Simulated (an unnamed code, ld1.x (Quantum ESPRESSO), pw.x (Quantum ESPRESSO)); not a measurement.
# Ir: does the PAW potential hold in the solid?

```
Element                 : iridium (Ir)
Generator               : ld1.x (Quantum ESPRESSO) 7.5
Type                    : PAW
Functional              : PBEsol
Relativity              : scalar-relativistic
Frozen core             : [Kr] 4d10 4f14
Valence charge          : 17
Reference configuration : 5s2 5p6 5d7 6s2 6p0
Partial waves           : 5s (bound): rcut 1.35, rcutus 1.55 bohr; 6s (bound): rcut 1.35, rcutus 1.55 bohr; 5p (bound): rcut 1.70, rcutus 1.95 bohr; 6p (bound, empty): rcut 1.70, rcutus 1.95 bohr; 5d (bound): rcut 1.80, rcutus 2.40 bohr; 5d channel at 0.35 Ry: rcut 1.80, rcutus 2.40 bohr
Local potential         : all-electron potential smoothed inside 1.20 bohr (lloc = -1)
Core correction         : a·sin(br)/r model core, default radius (core density twice the valence density)
Augmentation charge     : BESSEL, radius 1.50 bohr
```

Crystal test: sc Ir in pw.x 7.5, no spin, 13³ k-points, Fermi–Dirac smearing 0.01 Ry, cutoffs 40/320 Ry. The lattice is a test structure that the element need not adopt, and mesh and smearing are coarse.

pw.x input:

```
&control
  calculation='scf', prefix='x', pseudo_dir='./', outdir='./tmp', tstress=.true., disk_io='low'
/
&system
  ibrav=0, nat=1, ntyp=1, ecutwfc=40, ecutrho=320, nbnd=17,
  occupations='smearing', smearing='fd', degauss=0.01
/
&electrons
  conv_thr=1e-09, mixing_beta=0.4, electron_maxstep=70
/
ATOMIC_SPECIES
Ir 1.0 Ir.UPF
CELL_PARAMETERS angstrom
  2.53487133 0.00000000 0.00000000
  0.00000000 2.53487133 0.00000000
  0.00000000 0.00000000 2.53487133
ATOMIC_POSITIONS crystal
Ir 0.0000 0.0000 0.0000
K_POINTS automatic
13 13 13 0 0 0
```

```bash
pw.x < Ir.scf.in > Ir.scf.out
```

How does the run end?

Failed (cdiaghg: S matrix not positive definite). The atomic test gives a lowest overlap eigenvalue of -3.49 in the s channel. The ghost test of this file was not conclusive. Its overlap operator is not positive definite. Atomic configuration tests: test run stopped at test 4 of 7 (negative rho). The log shows:

```
Message from routine setup:
     using ibrav=0 with symmetry is DISCOURAGED, use correct ibrav instead
     lattice parameter (alat)  =       4.7902  a.u.
     unit-cell volume          =     109.9169 (a.u.)^3
     number of electrons       =        17.00
     number of Kohn-Sham states=           17
     kinetic-energy cutoff     =      40.0000  Ry
     charge density cutoff     =     320.0000  Ry
     scf convergence threshold =      1.0E-09
     Exchange-correlation= SLA  PW   PSX  PSC
     number of k points=    84  Fermi-Dirac smearing, width (Ry)=  0.0100
     iteration #  1     ecut=    40.00 Ry     beta= 0.40
     Error in routine cdiaghg (52):
     S matrix not positive definite
```
